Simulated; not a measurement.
Input file:

```yaml
crystal:
  lattice:
    - [3.4485792, 0.0, 0.0]
    - [-1.7242896, 2.9865571942, 0.0]
    - [0.0, 0.0, 32.0]
  atoms:
    - { symbol: Ta, position: [0.0, 0.0, 0.5] }
    - { symbol: O, position: [0.3333333333, 0.6666666667, 0.545702353] }
    - { symbol: S, position: [0.6666666667, 0.3333333333, 0.454297647] }
  periodic: [true, true, false]
basis:
  ecutwfc: 420
kpoints:
  mp_grid: { grid: [6, 6, 1] }
hamiltonian:
  xc: pbe
  dispersion: d3bj
scf:
  occupations: { method: gaussian, width: 0.1 }
output:
  forces: true
  stress: true
  eigenvalues: true
relax:
  adjacent_minimum: "off"
  f_tol: 0.05
  max_steps: 80
  cell: { stress_2d_tol: 0.02 }
```

It can be run as
```bash
dft run input.yaml --threads 1 --pin off --backend cpu --events-out ev --progress --plain --runs-dir out  # memory cap (--max-ram) not shown
```

Theory: DFT PBE+D3(BJ), scalar-relativistic, plane waves, PAW.

Abridged output:

```
Pseudopotentials: kind: paw
Pseudopotential: Ta, paw, valence charge 13, recommended cutoff 420 eV (normal)
Pseudopotential: O, paw, valence charge 6, recommended cutoff 420 eV (normal)
Pseudopotential: S, paw, valence charge 6, recommended cutoff 420 eV (normal)
Functional definition: PBE
Crystal: 3 atoms, lattice volume = 329.580 Å³
Basis set: ecut = 420 eV, 6395 PW (Γ), exchange–correlation on 48×48×432 points (8 copies of the dense FFT grid, shifted against one another)
Bands: 17, of which v1, the nominal top of the filled ones, is band 13 counted from 1 (12 counted from 0)
Symmetry: 6 space group operations
Space group: P3m1 (ITA 156), of the structure as read, at distance tolerance 6.9e-5 Å
k-points: 7 of 36 (time reversal used)
Initial density: superposition of atomic densities (neutral atoms: chi_scale 0, normalization atom), corrected by the library's trained network
Initial wavefunctions: pseudopotential atomic-orbital guess
Functional: x = pbe(κ = 0.804, μ = 0.21951497), c = pbe(β = 0.06672455)
SCF iter   1: F=—  HF=-11402.688974 eV  |F-HF|=—  |Δ(HF+E_count)|=         —  Δρ=2.78e-3  dr2=6.08e-2  ethr=1.77e-3  ⟨swp⟩=11.9  Hψ=1052  notcnv=0
SCF iter   2: F=—  HF=-11402.682219 eV  |F-HF|=—  |Δ(HF+E_count)|=   6.75e-3  Δρ=1.23e-3  dr2=6.87e-3  ethr=2.43e-4  ⟨swp⟩=2.6  Hψ=237  notcnv=0  defer=1
SCF iter   3: F=—  HF=-11402.682572 eV  |F-HF|=—  |Δ(HF+E_count)|=   3.53e-4  Δρ=6.06e-4  dr2=3.01e-3  ethr=2.75e-5  ⟨swp⟩=2.7  Hψ=226  notcnv=0  defer=1
SCF iter   4: F=—  HF=-11402.682350 eV  |F-HF|=—  |Δ(HF+E_count)|=   2.22e-4  Δρ=1.90e-4  dr2=1.74e-4  ethr=1.20e-5  ⟨swp⟩=3.0  Hψ=197  notcnv=0  defer=1
SCF iter   5: F=—  HF=-11402.682324 eV  |F-HF|=—  |Δ(HF+E_count)|=   2.64e-5  Δρ=7.78e-5  dr2=3.32e-5  ethr=6.95e-7  ⟨swp⟩=3.3  Hψ=248  notcnv=0  defer=1
SCF iter   6: F=—  HF=-11402.682330 eV  |F-HF|=—  |Δ(HF+E_count)|=   6.05e-6  Δρ=2.12e-5  dr2=4.26e-6  ethr=1.33e-7  ⟨swp⟩=3.1  Hψ=223  notcnv=0  defer=1
SCF iter   7: F=—  HF=-11402.682334 eV  |F-HF|=—  |Δ(HF+E_count)|=   4.40e-6  Δρ=8.51e-6  dr2=7.88e-7  ethr=1.70e-8  ⟨swp⟩=3.4  Hψ=237  notcnv=0  defer=1
SCF iter   8: F=—  HF=-11402.682335 eV  |F-HF|=—  |Δ(HF+E_count)|=   9.45e-7  Δρ=2.72e-6  dr2=1.07e-7  ethr=3.15e-9  ⟨swp⟩=2.0  Hψ=164  notcnv=0  defer=1
SCF iter   9: F=-11402.682336 eV  HF=-11402.682335 eV  |F-HF|=2.82e-8  |Δ(HF+E_count)|=   1.97e-7  Δρ=7.02e-7  dr2=2.32e-9  ethr=4.00e-10  ⟨swp⟩=11.3  Hψ=713  notcnv=0
SCF 1 converged in 9 iterations: F = -11402.682336 eV  dr2 = 2.32e-9
relax step   1: F+E_penalty+E_count = -11402.68233553 eV  Δ(F+E_penalty+E_count) = +0.000e0 eV  max|allowed force component| = 4.801e0 eV/Å  Δτ_max = 0.0000 Å  P = -11.944 N/m  Ω = 329.580 Å³  fix = [c, alpha, beta]  reactions: c +0.000 N/m (9 SCF iters, dr2 threshold 1.00e-7 eV, accepted)
Crystal: 3 atoms, lattice volume = 324.510 Å³
Basis set: ecut = 420 eV, 6347 PW (Γ), exchange–correlation on 48×48×432 points (8 copies of the dense FFT grid, shifted against one another)
Initial density: handed on by an earlier stage of this run
Initial wavefunctions: those handed on with the density
SCF iter   1: F=—  HF=-11404.182582 eV  |F-HF|=—  |Δ(HF+E_count)|=         —  Δρ=1.08e-2  dr2=4.65e-1  ethr=1.84e-3  ⟨swp⟩=1.9  Hψ=1049  notcnv=0
SCF iter   2: F=—  HF=-11404.040746 eV  |F-HF|=—  |Δ(HF+E_count)|=   1.42e-1  Δρ=5.72e-3  dr2=8.57e-2  ethr=1.84e-3  ⟨swp⟩=3.6  Hψ=265  notcnv=0
SCF iter   3: F=—  HF=-11404.043445 eV  |F-HF|=—  |Δ(HF+E_count)|=   2.70e-3  Δρ=9.15e-4  dr2=1.35e-2  ethr=3.43e-4  ⟨swp⟩=2.7  Hψ=236  notcnv=0
SCF iter   4: F=—  HF=-11404.042637 eV  |F-HF|=—  |Δ(HF+E_count)|=   8.08e-4  Δρ=5.18e-4  dr2=1.75e-3  ethr=5.39e-5  ⟨swp⟩=2.9  Hψ=214  notcnv=0
SCF iter   5: F=—  HF=-11404.042494 eV  |F-HF|=—  |Δ(HF+E_count)|=   1.43e-4  Δρ=1.43e-4  dr2=1.24e-4  ethr=7.00e-6  ⟨swp⟩=3.4  Hψ=260  notcnv=0
SCF iter   6: F=—  HF=-11404.042464 eV  |F-HF|=—  |Δ(HF+E_count)|=   3.04e-5  Δρ=4.17e-5  dr2=6.42e-6  ethr=4.96e-7  ⟨swp⟩=3.6  Hψ=256  notcnv=0
SCF iter   7: F=—  HF=-11404.042473 eV  |F-HF|=—  |Δ(HF+E_count)|=   8.62e-6  Δρ=1.38e-5  dr2=7.58e-7  ethr=2.57e-8  ⟨swp⟩=3.3  Hψ=238  notcnv=0
SCF iter   8: F=-11404.042473 eV  HF=-11404.042473 eV  |F-HF|=7.26e-8  |Δ(HF+E_count)|=   8.73e-7  Δρ=3.77e-6  dr2=7.42e-8  ethr=1.20e-9  ⟨swp⟩=12.9  Hψ=802  notcnv=0
SCF 2 converged in 8 iterations: F = -11404.042473 eV  dr2 = 7.42e-8
relax step   2: F+E_penalty+E_count = -11404.04247349 eV  Δ(F+E_penalty+E_count) = -1.360e0 eV  max|allowed force component| = 2.346e0 eV/Å  Δτ_max = 0.1978 Å  P = -11.951 N/m  Ω = 324.510 Å³  energy of the carried Pulay correction = +1.293e-3 eV  fix = [c, alpha, beta]  reactions: c  0.000 N/m (8 SCF iters, dr2 threshold 3.00e-7 eV, accepted)
Crystal: 3 atoms, lattice volume = 293.201 Å³
Basis set: ecut = 420 eV, 5879 PW (Γ), exchange–correlation on 48×48×432 points (8 copies of the dense FFT grid, shifted against one another)
SCF iter   1: F=—  HF=-11404.729303 eV  |F-HF|=—  |Δ(HF+E_count)|=         —  Δρ=1.29e-2  dr2=6.62e-1  ethr=2.64e-3  ⟨swp⟩=1.1  Hψ=1157  notcnv=0
SCF iter   2: F=—  HF=-11404.495890 eV  |F-HF|=—  |Δ(HF+E_count)|=   2.33e-1  Δρ=6.31e-3  dr2=8.08e-2  ethr=2.64e-3  ⟨swp⟩=4.4  Hψ=333  notcnv=0
SCF iter   3: F=—  HF=-11404.499311 eV  |F-HF|=—  |Δ(HF+E_count)|=   3.42e-3  Δρ=1.40e-3  dr2=2.09e-2  ethr=3.23e-4  ⟨swp⟩=4.0  Hψ=346  notcnv=0
SCF iter   4: F=—  HF=-11404.497084 eV  |F-HF|=—  |Δ(HF+E_count)|=   2.23e-3  Δρ=7.51e-4  dr2=4.27e-3  ethr=8.34e-5  ⟨swp⟩=3.0  Hψ=219  notcnv=0
SCF iter   5: F=—  HF=-11404.496688 eV  |F-HF|=—  |Δ(HF+E_count)|=   3.96e-4  Δρ=4.69e-4  dr2=1.04e-3  ethr=1.71e-5  ⟨swp⟩=3.3  Hψ=264  notcnv=0
SCF iter   6: F=—  HF=-11404.496589 eV  |F-HF|=—  |Δ(HF+E_count)|=   9.91e-5  Δρ=1.87e-4  dr2=1.44e-4  ethr=4.18e-6  ⟨swp⟩=2.7  Hψ=221  notcnv=0
SCF iter   7: F=—  HF=-11404.496598 eV  |F-HF|=—  |Δ(HF+E_count)|=   9.62e-6  Δρ=4.87e-5  dr2=8.03e-6  ethr=5.74e-7  ⟨swp⟩=3.6  Hψ=251  notcnv=0
SCF iter   8: F=—  HF=-11404.496605 eV  |F-HF|=—  |Δ(HF+E_count)|=   6.68e-6  Δρ=1.05e-5  dr2=4.50e-7  ethr=3.21e-8  ⟨swp⟩=3.6  Hψ=260  notcnv=0
SCF iter   9: F=-11404.496606 eV  HF=-11404.496606 eV  |F-HF|=1.92e-7  |Δ(HF+E_count)|=   1.19e-6  Δρ=3.68e-6  dr2=1.16e-7  ethr=1.20e-9  ⟨swp⟩=17.4  Hψ=882  notcnv=0
SCF iter  10: F=-11404.496606 eV  HF=-11404.496606 eV  |F-HF|=4.30e-8  |Δ(HF+E_count)|=   2.02e-7  Δρ=1.79e-6  dr2=3.72e-8  ethr=4.65e-10  ⟨swp⟩=6.0  Hψ=539  notcnv=0
SCF iter  11: F=-11404.496607 eV  HF=-11404.496607 eV  |F-HF|=1.97e-8  |Δ(HF+E_count)|=   5.00e-8  Δρ=7.42e-7  dr2=3.74e-9  ethr=1.49e-10  ⟨swp⟩=6.3  Hψ=505  notcnv=0
SCF 3 converged in 11 iterations: F = -11404.496607 eV  dr2 = 3.74e-9
relax step   3: F+E_penalty+E_count = -11404.49660652 eV  Δ(F+E_penalty+E_count) = -4.541e-1 eV  max|allowed force component| = 2.216e0 eV/Å  Δτ_max = 0.1863 Å  P = +2.131 N/m  Ω = 293.201 Å³  energy of the carried Pulay correction = +9.747e-3 eV  fix = [c, alpha, beta]  reactions: c +0.000 N/m (11 SCF iters, dr2 threshold 3.00e-7 eV, accepted)
Crystal: 3 atoms, lattice volume = 290.608 Å³
Basis set: ecut = 420 eV, 5819 PW (Γ), exchange–correlation on 48×48×432 points (8 copies of the dense FFT grid, shifted against one another)
SCF iter   1: F=—  HF=-11404.753756 eV  |F-HF|=—  |Δ(HF+E_count)|=         —  Δρ=5.68e-3  dr2=2.23e-1  ethr=8.74e-4  ⟨swp⟩=1.7  Hψ=977  notcnv=0
SCF iter   2: F=—  HF=-11404.693545 eV  |F-HF|=—  |Δ(HF+E_count)|=   6.02e-2  Δρ=4.25e-3  dr2=7.07e-2  ethr=8.74e-4  ⟨swp⟩=3.6  Hψ=301  notcnv=0
SCF iter   3: F=—  HF=-11404.690178 eV  |F-HF|=—  |Δ(HF+E_count)|=   3.37e-3  Δρ=1.72e-3  dr2=3.01e-2  ethr=2.83e-4  ⟨swp⟩=2.9  Hψ=191  notcnv=0
SCF iter   4: F=—  HF=-11404.687837 eV  |F-HF|=—  |Δ(HF+E_count)|=   2.34e-3  Δρ=9.41e-4  dr2=5.84e-3  ethr=1.20e-4  ⟨swp⟩=2.3  Hψ=181  notcnv=0
SCF iter   5: F=—  HF=-11404.687067 eV  |F-HF|=—  |Δ(HF+E_count)|=   7.69e-4  Δρ=1.86e-4  dr2=4.17e-4  ethr=2.34e-5  ⟨swp⟩=2.7  Hψ=245  notcnv=0  defer=1
SCF iter   6: F=—  HF=-11404.687033 eV  |F-HF|=—  |Δ(HF+E_count)|=   3.44e-5  Δρ=4.60e-5  dr2=9.26e-6  ethr=1.67e-6  ⟨swp⟩=3.6  Hψ=245  notcnv=0  defer=1
SCF iter   7: F=—  HF=-11404.686994 eV  |F-HF|=—  |Δ(HF+E_count)|=   3.89e-5  Δρ=1.71e-5  dr2=8.83e-7  ethr=3.70e-8  ⟨swp⟩=3.9  Hψ=279  notcnv=0  defer=1
SCF iter   8: F=-11404.686996 eV  HF=-11404.686995 eV  |F-HF|=2.31e-7  |Δ(HF+E_count)|=   1.60e-6  Δρ=5.55e-6  dr2=2.14e-7  ethr=1.20e-9  ⟨swp⟩=16.0  Hψ=912  notcnv=0
the search or the solves at the SCF's close seem to have found levels that the self-consistency loop had missed (the run counts 1). By its estimate they hold under 1e-12 electrons; where the run keeps them, the occupations were computed again with them
SCF 4 converged in 8 iterations: F = -11404.686996 eV  dr2 = 2.14e-7
relax step   4: F+E_penalty+E_count = -11404.68699570 eV  Δ(F+E_penalty+E_count) = -1.904e-1 eV  max|allowed force component| = 1.990e-1 eV/Å  Δτ_max = 0.1244 Å  P = -2.167 N/m  Ω = 290.608 Å³  energy of the carried Pulay correction = +1.049e-2 eV  fix = [c, alpha, beta]  reactions: c  0.000 N/m (8 SCF iters, dr2 threshold 3.00e-7 eV, accepted)
Crystal: 3 atoms, lattice volume = 283.762 Å³
Basis set: ecut = 420 eV, 5615 PW (Γ), exchange–correlation on 48×48×432 points (8 copies of the dense FFT grid, shifted against one another)
SCF iter   1: F=—  HF=-11404.703011 eV  |F-HF|=—  |Δ(HF+E_count)|=         —  Δρ=9.53e-4  dr2=7.98e-3  ethr=2.83e-5  ⟨swp⟩=3.1  Hψ=1054  notcnv=0
SCF iter   2: F=—  HF=-11404.702249 eV  |F-HF|=—  |Δ(HF+E_count)|=   7.62e-4  Δρ=4.89e-4  dr2=2.58e-3  ethr=2.83e-5  ⟨swp⟩=2.4  Hψ=155  notcnv=0
SCF iter   3: F=—  HF=-11404.702124 eV  |F-HF|=—  |Δ(HF+E_count)|=   1.25e-4  Δρ=2.87e-4  dr2=1.06e-3  ethr=1.03e-5  ⟨swp⟩=2.7  Hψ=177  notcnv=0
SCF iter   4: F=—  HF=-11404.702052 eV  |F-HF|=—  |Δ(HF+E_count)|=   7.26e-5  Δρ=8.83e-5  dr2=1.31e-4  ethr=4.23e-6  ⟨swp⟩=3.1  Hψ=185  notcnv=0
SCF iter   5: F=—  HF=-11404.702000 eV  |F-HF|=—  |Δ(HF+E_count)|=   5.18e-5  Δρ=4.37e-5  dr2=7.63e-6  ethr=5.22e-7  ⟨swp⟩=3.1  Hψ=207  notcnv=0
SCF iter   6: F=—  HF=-11404.702006 eV  |F-HF|=—  |Δ(HF+E_count)|=   5.88e-6  Δρ=9.64e-6  dr2=6.28e-7  ethr=3.05e-8  ⟨swp⟩=3.3  Hψ=245  notcnv=0
SCF iter   7: F=-11404.702006 eV  HF=-11404.702006 eV  |F-HF|=1.19e-7  |Δ(HF+E_count)|=   5.31e-7  Δρ=2.54e-6  dr2=2.40e-8  ethr=1.20e-9  ⟨swp⟩=14.1  Hψ=831  notcnv=0
SCF 5 converged in 7 iterations: F = -11404.702006 eV  dr2 = 2.40e-8
relax step   5: F+E_penalty+E_count = -11404.70200628 eV  Δ(F+E_penalty+E_count) = -1.501e-2 eV  max|allowed force component| = 5.984e-2 eV/Å  Δτ_max = 0.0139 Å  P = -0.135 N/m  Ω = 283.762 Å³  energy of the carried Pulay correction = +1.247e-2 eV  fix = [c, alpha, beta]  reactions: c  0.000 N/m (7 SCF iters, dr2 threshold 3.00e-7 eV, accepted)
Crystal: 3 atoms, lattice volume = 283.919 Å³
SCF iter   1: F=—  HF=-11404.702215 eV  |F-HF|=—  |Δ(HF+E_count)|=         —  Δρ=2.04e-4  dr2=1.63e-4  ethr=6.12e-7  ⟨swp⟩=3.9  Hψ=928  notcnv=0
SCF iter   2: F=—  HF=-11404.702117 eV  |F-HF|=—  |Δ(HF+E_count)|=   9.82e-5  Δρ=1.19e-4  dr2=3.10e-5  ethr=6.12e-7  ⟨swp⟩=2.3  Hψ=186  notcnv=0
SCF iter   3: F=—  HF=-11404.702128 eV  |F-HF|=—  |Δ(HF+E_count)|=   1.13e-5  Δρ=4.23e-5  dr2=1.15e-5  ethr=1.24e-7  ⟨swp⟩=3.1  Hψ=232  notcnv=0
SCF iter   4: F=—  HF=-11404.702129 eV  |F-HF|=—  |Δ(HF+E_count)|=   1.19e-6  Δρ=2.63e-5  dr2=3.32e-6  ethr=4.60e-8  ⟨swp⟩=3.0  Hψ=182  notcnv=0
SCF iter   5: F=—  HF=-11404.702130 eV  |F-HF|=—  |Δ(HF+E_count)|=   4.17e-7  Δρ=1.04e-5  dr2=4.15e-7  ethr=1.33e-8  ⟨swp⟩=3.3  Hψ=245  notcnv=0
SCF iter   6: F=-11404.702130 eV  HF=-11404.702130 eV  |F-HF|=1.25e-7  |Δ(HF+E_count)|=   2.85e-7  Δρ=2.64e-6  dr2=2.09e-8  ethr=8.95e-10  ⟨swp⟩=11.9  Hψ=751  notcnv=0
SCF 6 converged in 6 iterations: F = -11404.702130 eV  dr2 = 2.09e-8
relax step   6: F+E_penalty+E_count = -11404.70212992 eV  Δ(F+E_penalty+E_count) = -1.236e-4 eV  max|allowed force component| = 2.582e-2 eV/Å  Δτ_max = 0.0049 Å  P = +0.019 N/m  Ω = 283.919 Å³  energy of the carried Pulay correction = +1.242e-2 eV  fix = [c, alpha, beta]  reactions: c +0.000 N/m (6 SCF iters, dr2 threshold 2.24e-7 eV, accepted)
Initial wavefunctions: pseudopotential atomic-orbital guess (no wavefunctions were taken with the density)
SCF iter   1: F=—  HF=-11404.696996 eV  |F-HF|=—  |Δ(HF+E_count)|=         —  Δρ=1.93e-4  dr2=1.49e-5  ethr=3.42e-7  ⟨swp⟩=6.1  Hψ=1622  notcnv=0
SCF iter   2: F=—  HF=-11404.696987 eV  |F-HF|=—  |Δ(HF+E_count)|=   8.96e-6  Δρ=5.47e-5  dr2=4.63e-6  ethr=5.96e-8  ⟨swp⟩=2.9  Hψ=209  notcnv=0
SCF iter   3: F=—  HF=-11404.696981 eV  |F-HF|=—  |Δ(HF+E_count)|=   5.89e-6  Δρ=9.73e-6  dr2=4.57e-7  ethr=1.85e-8  ⟨swp⟩=3.0  Hψ=216  notcnv=0
SCF iter   4: F=—  HF=-11404.696974 eV  |F-HF|=—  |Δ(HF+E_count)|=   7.30e-6  Δρ=7.30e-6  dr2=2.15e-7  ethr=1.83e-9  ⟨swp⟩=3.3  Hψ=227  notcnv=0
SCF iter   5: F=—  HF=-11404.696974 eV  |F-HF|=—  |Δ(HF+E_count)|=   8.58e-8  Δρ=2.63e-6  dr2=5.78e-8  ethr=8.60e-10  ⟨swp⟩=2.7  Hψ=200  notcnv=0
SCF iter   6: F=—  HF=-11404.696974 eV  |F-HF|=—  |Δ(HF+E_count)|=   4.61e-8  Δρ=6.88e-7  dr2=4.41e-9  ethr=2.31e-10  ⟨swp⟩=2.6  Hψ=181  notcnv=0
SCF iter   7: F=—  HF=-11404.696974 eV  |F-HF|=—  |Δ(HF+E_count)|=   3.66e-8  Δρ=2.93e-7  dr2=3.53e-10  ethr=1.76e-11  ⟨swp⟩=3.3  Hψ=250  notcnv=0
SCF iter   8: F=—  HF=-11404.696974 eV  |F-HF|=—  |Δ(HF+E_count)|=   1.07e-8  Δρ=6.02e-8  dr2=2.24e-11  ethr=1.41e-12  ⟨swp⟩=3.3  Hψ=255  notcnv=0
SCF iter   9: F=—  HF=-11404.696974 eV  |F-HF|=—  |Δ(HF+E_count)|=  7.11e-10  Δρ=1.92e-8  dr2=6.21e-12  ethr=1.00e-12  ⟨swp⟩=1.3  Hψ=121  notcnv=0
SCF iter  10: F=-11404.696974 eV  HF=-11404.696974 eV  |F-HF|=1.82e-11  |Δ(HF+E_count)|=    0.00e0  Δρ=1.29e-8  dr2=1.01e-12  ethr=1.00e-12  ⟨swp⟩=14.1  Hψ=863  notcnv=0
SCF 7 converged in 10 iterations: F = -11404.696974 eV  dr2 = 1.01e-12
Crystal: 3 atoms, lattice volume = 283.406 Å³
Basis set: ecut = 420 eV, 5591 PW (Γ), exchange–correlation on 48×48×432 points (8 copies of the dense FFT grid, shifted against one another)
SCF iter   1: F=—  HF=-11404.697276 eV  |F-HF|=—  |Δ(HF+E_count)|=         —  Δρ=8.90e-5  dr2=2.71e-5  ethr=1.20e-7  ⟨swp⟩=4.9  Hψ=1091  notcnv=0
SCF iter   2: F=—  HF=-11404.697238 eV  |F-HF|=—  |Δ(HF+E_count)|=   3.80e-5  Δρ=3.93e-5  dr2=9.09e-6  ethr=1.09e-7  ⟨swp⟩=2.1  Hψ=177  notcnv=0
SCF iter   3: F=—  HF=-11404.697227 eV  |F-HF|=—  |Δ(HF+E_count)|=   1.10e-5  Δρ=2.21e-5  dr2=3.35e-6  ethr=3.64e-8  ⟨swp⟩=3.1  Hψ=205  notcnv=0
SCF iter   4: F=—  HF=-11404.697228 eV  |F-HF|=—  |Δ(HF+E_count)|=   5.38e-7  Δρ=9.26e-6  dr2=7.61e-7  ethr=1.34e-8  ⟨swp⟩=3.4  Hψ=210  notcnv=0
SCF iter   5: F=—  HF=-11404.697228 eV  |F-HF|=—  |Δ(HF+E_count)|=   1.87e-7  Δρ=3.36e-6  dr2=5.90e-8  ethr=3.05e-9  ⟨swp⟩=3.4  Hψ=207  notcnv=0
SCF iter   6: F=-11404.697228 eV  HF=-11404.697228 eV  |F-HF|=4.18e-8  |Δ(HF+E_count)|=   1.07e-7  Δρ=1.00e-6  dr2=5.64e-9  ethr=7.98e-11  ⟨swp⟩=12.3  Hψ=754  notcnv=0
SCF 8 converged in 6 iterations: F = -11404.697228 eV  dr2 = 5.64e-9
relax step   8: F+E_penalty+E_count = -11404.69722791 eV  Δ(F+E_penalty+E_count) = -2.538e-4 eV  max|allowed force component| = 2.865e-3 eV/Å  Δτ_max = 0.0025 Å  P = -0.009 N/m  Ω = 283.406 Å³  energy of the carried Pulay correction = +1.517e-4 eV  fix = [c, alpha, beta]  reactions: c  0.000 N/m (6 SCF iters, dr2 threshold 2.00e-8 eV, accepted)
SCF iter   1: F=—  HF=-11404.697113 eV  |F-HF|=—  |Δ(HF+E_count)|=         —  Δρ=5.34e-6  dr2=2.12e-8  ethr=1.63e-7  ⟨swp⟩=6.6  Hψ=1641  notcnv=0
SCF iter   2: F=—  HF=-11404.697066 eV  |F-HF|=—  |Δ(HF+E_count)|=   4.77e-5  Δρ=2.39e-6  dr2=1.13e-8  ethr=8.49e-11  ⟨swp⟩=5.1  Hψ=412  notcnv=0
SCF iter   3: F=—  HF=-11404.697066 eV  |F-HF|=—  |Δ(HF+E_count)|=   2.91e-8  Δρ=5.92e-7  dr2=2.02e-9  ethr=4.53e-11  ⟨swp⟩=3.3  Hψ=224  notcnv=0
SCF iter   4: F=—  HF=-11404.697066 eV  |F-HF|=—  |Δ(HF+E_count)|=   2.19e-9  Δρ=2.98e-7  dr2=8.39e-10  ethr=8.09e-12  ⟨swp⟩=2.1  Hψ=176  notcnv=0
SCF iter   5: F=—  HF=-11404.697066 eV  |F-HF|=—  |Δ(HF+E_count)|=   2.55e-9  Δρ=1.63e-7  dr2=2.63e-10  ethr=3.36e-12  ⟨swp⟩=2.3  Hψ=180  notcnv=0
SCF iter   6: F=—  HF=-11404.697066 eV  |F-HF|=—  |Δ(HF+E_count)|=  7.84e-10  Δρ=3.13e-8  dr2=1.10e-11  ethr=1.05e-12  ⟨swp⟩=3.3  Hψ=196  notcnv=0
SCF iter   7: F=-11404.697066 eV  HF=-11404.697066 eV  |F-HF|=4.55e-11  |Δ(HF+E_count)|=  2.06e-10  Δρ=8.00e-9  dr2=5.90e-13  ethr=1.00e-12  ⟨swp⟩=14.0  Hψ=876  notcnv=0
SCF 9 converged in 7 iterations: F = -11404.697066 eV  dr2 = 5.90e-13
SCF converged after 7 iterations
Free energy (F): -11404.697066 eV
Harris-Foulkes:  -11404.697066 eV  (|F-HF|=4.55e-11)
Internal energy: -11404.672758 eV  (E = F + TS)
E sigma→0 (E₀):  -11404.684912 eV
Entropy (-TS):   -0.024307 eV (-8.102 meV/atom)
Fermi energy:    -4.707411 eV
--- Per-component energies (eV) ---
  E_band       = -600.151714
  E_kinetic    = 647.661544
  E_local      = -44562.613763  (includes V_loc(G=0)·N_el)
  E_nonlocal   = 90.541812
  E_hartree    = 21881.584060
  E_xc         = -389.404199
  E_vxc        = -385.645844  (∫ρ·V_xc dr)
  E_paw        = -9154.693199  (= ΣΔE_a)
  E_vpaw       = -153.266172  (= ΣTr[D̂ρ^β])
  E_aug_tail   = 0.002635  (compensation charges beyond the density's cutoff)
  E_ewald      = 20082.877793
  E_disp       = -0.629441  (pairwise vdW)
  E_smearing   = -0.024307  (= −TS)
--- Forces (eV/Å), atoms counted from 1 ---
  atom   1  Ta     0.00000000     0.00000000    -0.00281106
  atom   2  O      0.00000000     0.00000000     0.00184388
  atom   3  S      0.00000000     0.00000000     0.00096735
--- 2D stress c σ (N/m, compression-positive) ---
       -0.011175       0.000000       0.000000
        0.000000      -0.011175       0.000000
        0.000000       0.000000       0.000000
  P = ½ c Tr σ = -0.0112 N/m
--- Band table (eV; the first three rows and the last of 7) ---
  k-point 0: bands = ["-74.1130", "-40.6320", "-40.4709", "-40.4709", "-24.7802", "-19.2772", "-11.8105", "-11.0192", "-11.0192", "-8.6020", "-6.1405", "-6.1405", "-4.5710", "-4.5710", "-3.9875", "-1.6673", "-0.3597"]
  k-point 1: bands = ["-74.1065", "-40.6210", "-40.5882", "-40.4987", "-24.6372", "-19.0683", "-11.6230", "-11.0839", "-10.8164", "-8.4452", "-7.7753", "-6.8854", "-4.7891", "-3.6470", "-3.3393", "-1.5344", "-0.3606"]
  k-point 2: bands = ["-74.0937", "-40.8593", "-40.5536", "-40.5523", "-24.4248", "-18.4420", "-11.8359", "-10.5615", "-10.5554", "-10.0091", "-8.0833", "-7.3859", "-5.3343", "-2.7712", "-2.6322", "-0.7991", "0.0122"]
  k-point 6: bands = ["-74.0840", "-40.8539", "-40.7913", "-40.5143", "-24.2837", "-17.8020", "-11.2687", "-10.9854", "-10.8935", "-9.4184", "-9.1385", "-8.8803", "-3.8428", "-3.3353", "-2.8286", "-0.9476", "1.4348"]
--- Relaxed structure (7 steps of the walk, 7 accepted, 2 SCFs on fresh bases) ---
  F+E_penalty+E_count = -11404.69706562 eV   max|allowed force component| = 2.811e-3 eV/Å   (the final SCF, on the basis selected at the relaxed cell)
  cell:  # Å, volume = 283.4059 Å³
    - [3.19789449, 0.0, -2.34758050e-129]
    - [-1.59894724, 2.76945787, -6.76510863e-129]
    - [-2.17836308e-128, -8.50627487e-128, 32.0]
  atoms:
    - { symbol: Ta, position: [0.0, 0.0, 0.50608395] }
    - { symbol: O, position: [0.33333333, 0.66666666, 0.53794613] }
    - { symbol: S, position: [0.66666666, 0.33333333, 0.45596991] }
```

The relaxation met its thresholds.

The k mesh is coarse. Spin–orbit coupling is left out, which can shift energies with elements as heavy as these. Spin polarisation was left out, and a magnetic state may lie lower.

A run of the PBE+D3(BJ) cell relaxation behind this (3 atoms in its input) took 49 s (wall time) on one thread (processor not recorded). The program was a development build.
